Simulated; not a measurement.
O started in the widest void in zincblende GaAs, 65 atoms, charge −1

These are results of DFT, PBEsol, PAW, plane waves, not measurements.

Command:

```sh
dft run in.yaml --threads 8 --pin off --max-ram 118750MiB --runs-dir r --events-out ev --progress --plain --backend cuda --devices 0, --max-vram 170GiB
```

The input less its lattice and atoms (starting moments on atoms near the defect: 1 μB in all):

```yaml
crystal:
  symmetry: { detect: false }
kpoints:
  mp_grid: { grid: [1, 1, 1], shift: [0.25, 0.25, 0.25] }
hamiltonian:
  xc: pbesol
total_charge: -1
magnetization:
  spin_polarized: true
scf:
  occupations: { method: fermi_dirac, width: 0.01 }
relax:
  f_tol: 0.03
  max_steps: 80
  escape_saddle: false
  adjacent_minimum: "off"
output:
  forces: true
  eigenvalues: true
  populations: true
  charged_corrections: { epsilon: 12.9 }
```

Start:

```xyz
65
Lattice="11.3200 0.0000 0.0000 0.0000 11.3200 0.0000 0.0000 0.0000 11.3200" Properties=species:S:1:pos:R:3 pbc="T T T"
Ga   11.3188   11.3123    0.0152
Ga   11.3063   11.2907    5.6859
Ga    0.0260    5.6382    0.0302
Ga    0.0093    5.6821    5.6719
Ga    5.6970    0.0116    0.0046
Ga    5.6855   11.3079    5.6844
Ga    5.6479    5.6210    0.0071
Ga    5.6533    5.6426    5.6239
Ga    2.8573    2.8343    0.0270
Ga    2.8279    2.8372    5.6315
Ga    2.8126    8.4767   11.2896
Ga    2.7862    8.4942    5.6289
Ga    8.4843    2.8323   11.3140
Ga    8.4811    2.8515    5.6505
Ga    8.5167    8.5101   11.2780
Ga    8.4549    8.4808    5.6854
Ga    2.8369   11.3076    2.8418
Ga    2.8158    0.0364    8.4846
Ga    2.8383    5.6130    2.8146
Ga    2.8555    5.6821    8.4687
Ga    8.4676    0.0145    2.8247
Ga    8.5065   11.3011    8.5195
Ga    8.5022    5.6817    2.8303
Ga    8.4690    5.6940    8.4987
Ga    0.0437    2.8106    2.8240
Ga   11.3056    2.8488    8.5196
Ga   11.2865    8.5089    2.7837
Ga   11.3167    8.5010    8.5109
Ga    5.6643    2.8300    2.8062
Ga    5.6483    2.8085    8.5219
Ga    5.6301    8.4974    2.8126
Ga    5.6575    8.4858    8.4998
As    1.4387    1.4531    1.3831
As    1.4524    1.4351    7.0854
As    1.3986    7.1092    1.3802
As    1.3908    7.0833    7.0517
As    7.0835    1.4546    1.4463
As    7.0927    1.4344    7.0399
As    7.0960    7.0861    1.4145
As    7.0498    7.0972    7.0875
As    4.2708    4.2325    1.3979
As    4.2221    4.2446    7.0965
As    4.2438    9.9163    1.4116
As    4.2526    9.9087    7.1076
As    9.8868    4.2534    1.4053
As    9.9200    4.3115    7.0550
As    9.8976    9.9163    1.4234
As    9.8967    9.8926    7.0873
As    4.2516    1.4147    4.2473
As    4.2380    1.3830    9.8719
As    4.2405    7.1121    4.2131
As    4.2318    7.0482    9.9081
As    9.9082    1.4256    4.2319
As    9.8899    1.4363    9.8974
As    9.9077    7.0862    4.2367
As    9.8999    7.0572    9.8994
As    1.3858    4.2297    4.2467
As    1.3828    4.2306    9.9386
As    1.4377    9.8818    4.2334
As    1.4220    9.9122    9.9002
As    7.1044    4.2888    4.2235
As    7.0471    4.2690    9.8989
As    7.0749    9.9015    4.2488
As    7.0726    9.9146    9.9132
O     5.6921    5.6621    8.4547
```

Steps:

```csv
step,energy less the first (eV),largest force component (eV/Å)
start,0.000,0.826
1,-0.538,0.604
2,-0.666,0.370
3,-0.762,0.385
4,-0.929,0.770
5,-1.226,0.427
6,-1.333,1.181
7,-1.700,1.278
8,-2.171,1.171
9,-2.385,0.783
10,-2.428,0.678
11,-2.471,0.125
12,-2.472,0.069
13,-2.477,0.029
14,-2.478,0.018
15,-2.479,0.015
```

A structure on the way, about -0.67 eV from the start:

```
Ga As O
1.0
    11.32000    0.00000    0.00000
     0.00000   11.32000    0.00000
     0.00000    0.00000   11.32000
Ga As O
32 32 1
Direct
  0.99940 0.00060 0.99996
  0.99943 0.00081 0.50052
  0.00034 0.49943 0.00131
  0.99989 0.50049 0.49974
  0.49822 0.99878 0.00067
  0.49838 0.00095 0.49958
  0.50047 0.50047 0.99890
  0.50042 0.49993 0.49996
  0.24948 0.25075 0.99979
  0.25060 0.25375 0.50326
  0.24920 0.74799 0.99772
  0.24936 0.75069 0.49951
  0.74732 0.25015 0.00109
  0.74967 0.25051 0.50009
  0.74975 0.75006 0.99951
  0.74807 0.75259 0.49777
  0.24994 0.00095 0.25028
  0.24845 0.00090 0.74994
  0.24830 0.50118 0.25035
  0.25272 0.50086 0.74960
  0.74877 0.00041 0.25011
  0.74990 0.00078 0.74988
  0.74977 0.50026 0.24944
  0.75202 0.50123 0.74984
  0.99935 0.25072 0.25040
  0.00009 0.24980 0.75087
  0.99885 0.75027 0.25020
  0.00007 0.75168 0.74984
  0.49816 0.24951 0.25032
  0.49996 0.25080 0.74996
  0.49793 0.75069 0.24809
  0.49952 0.74978 0.74960
  0.12408 0.12553 0.12511
  0.12367 0.12545 0.62436
  0.12390 0.62592 0.12588
  0.12476 0.62570 0.62536
  0.62293 0.12404 0.12531
  0.62468 0.12453 0.62485
  0.62460 0.62553 0.12483
  0.62451 0.62381 0.62657
  0.37412 0.37626 0.12547
  0.37806 0.37708 0.62609
  0.37155 0.87482 0.12429
  0.37365 0.87580 0.62496
  0.87443 0.37393 0.12494
  0.87577 0.37446 0.62479
  0.87383 0.87549 0.12497
  0.87395 0.87531 0.62414
  0.37246 0.12623 0.37594
  0.37457 0.12479 0.87560
  0.37453 0.62546 0.37429
  0.37639 0.62544 0.87487
  0.87401 0.12495 0.37501
  0.87414 0.12558 0.87625
  0.87380 0.62572 0.37533
  0.87706 0.62583 0.87604
  0.12443 0.37505 0.37481
  0.12537 0.37607 0.87443
  0.12365 0.87580 0.37474
  0.12396 0.87619 0.87554
  0.62472 0.37436 0.37358
  0.62475 0.37796 0.87259
  0.62242 0.87615 0.37317
  0.62454 0.87566 0.87471
  0.53421 0.49448 0.73686
```

End:

```
Ga As O
1.0
    11.32000    0.00000    0.00000
     0.00000   11.32000    0.00000
     0.00000    0.00000   11.32000
Ga As O
32 32 1
Direct
  0.99880 0.99791 0.00156
  0.99766 0.00129 0.50003
  0.00041 0.49885 0.00135
  0.00057 0.49972 0.50057
  0.49775 0.99925 0.99857
  0.49699 0.00188 0.49969
  0.50223 0.49841 0.99819
  0.48711 0.50160 0.48613
  0.24871 0.24950 0.00013
  0.25061 0.25091 0.50219
  0.25129 0.74672 0.99833
  0.24477 0.75121 0.49747
  0.75151 0.23840 0.01160
  0.74602 0.25000 0.50075
  0.74713 0.74796 0.99883
  0.75461 0.74991 0.50058
  0.24773 0.99962 0.24930
  0.24285 0.00503 0.75238
  0.24379 0.49790 0.24592
  0.24998 0.49994 0.74971
  0.74705 0.99521 0.25471
  0.74836 0.99973 0.75086
  0.74853 0.49863 0.24972
  0.76408 0.47820 0.77364
  0.99897 0.24861 0.25180
  0.99827 0.25030 0.75114
  0.99751 0.74955 0.24830
  0.00082 0.74967 0.75031
  0.49707 0.25048 0.24954
  0.50136 0.25157 0.75082
  0.49726 0.74997 0.24752
  0.48682 0.76405 0.74576
  0.12367 0.12515 0.12550
  0.12156 0.12777 0.62533
  0.12305 0.62553 0.12357
  0.12518 0.62525 0.62557
  0.62145 0.11831 0.13146
  0.62360 0.12462 0.62615
  0.62422 0.62444 0.12575
  0.59589 0.64574 0.60367
  0.37361 0.37642 0.12372
  0.37672 0.37742 0.62497
  0.37297 0.87547 0.12397
  0.36279 0.88473 0.62205
  0.87552 0.37384 0.12710
  0.87548 0.37341 0.62432
  0.87126 0.87415 0.12500
  0.87582 0.87615 0.62733
  0.37272 0.12596 0.37452
  0.37403 0.12647 0.87455
  0.36460 0.62784 0.36632
  0.37837 0.62483 0.87231
  0.87164 0.12513 0.37585
  0.87517 0.12322 0.87687
  0.87562 0.62320 0.37487
  0.87859 0.62585 0.87838
  0.12449 0.37379 0.37642
  0.12502 0.37533 0.87528
  0.12087 0.87655 0.37358
  0.12467 0.87407 0.87719
  0.62245 0.37589 0.37466
  0.62758 0.36023 0.88968
  0.62153 0.87099 0.37921
  0.62286 0.87452 0.87374
  0.62771 0.54288 0.71751
```

Self-consistency was reached.

Time: 20 s of wall time on one NVIDIA GB200 with 8 processor threads, on a host shared with other runs; peak host memory 2.3 GiB.

Task: How much energy did the relaxation gain, and which atom moved most?

Result: 2.48 eV in 15 steps, from a start with small random displacements (neighbours that lie too close to an added atom are first pushed off); atom 65 (O) moved 1.53 Å, the median atom 0.05 Å (drift of the whole cell removed).

The moment started at 1 μB and ended at 0.8 μB; no other spin state is shown. The one k point has no symmetry partners, which can distort the end along one axis.
